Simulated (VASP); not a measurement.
CuF2:

```
Cu F
1.0
     2.59395   -1.59014    0.00000
     2.59395    1.59014    0.00000
    -0.00255    0.00000    3.65801
Cu F
1 2
Direct
  0.00000 0.00000 0.00000
  0.68790 0.68790 0.28890
  0.31210 0.31210 0.71110
```

The cell comes from a database or a generator and needn't be the stable form of this composition.

Base run:

* Program: VASP 6.6.1
* Functional: PBEsol
* Potentials or basis: VASP PAW PBE potentials, release 64 (Cu, F)
* Cutoff: 520 eV
* k mesh: 7 × 7 × 5
* Occupations: gaussian, width 0.05 eV
* Spin: no spin polarisation
* Hubbard terms: Cu d U = 8 eV

Its results: band gap on the k mesh none (metal or under the smearing width); pressure -2.0 GPa; largest force 1.852 eV/Å.

Q: The run is repeated on the same cell with these changes: spin from no spin polarisation to collinear spin, random start; further incar settings from ALGO = Normal; EDIFF = 1e-06 to ALGO = Normal; EDIFF = 1e-07; NBANDS = 24. What comes out?

A: Band gap on the k mesh 3.03 eV, indirect (least direct gap 3.36 eV); pressure -1.8 GPa; net moment -1.00 μB per cell; site moments Cu -0.86; F -0.07 μB; largest force 2.105 eV/Å.

Caveats: the PAW data sets were made with another functional, which shifts forces and pressure a little; an odd number of electrons without spin polarisation forces a metal (some runs); a magnetic or distorted state may lie lower (some runs); U without spin polarisation on a metal has little footing (some runs); an odd mesh through Γ misses points on the zone boundary, where band edges often lie (some runs); a cell with one magnetic atom can't hold antiferromagnetic order, which such compounds often take (some runs).

Of two timed runs behind this (PBEsol+U single point; inputs of 3 atoms), the shorter took 14 s of wall time and the longer 66 s, on one MPI rank of Intel Xeon 6975P-C (Granite Rapids). Launch command: `mpirun -np 1 vasp_std > vasp.out`. The hosts were shared with other jobs.
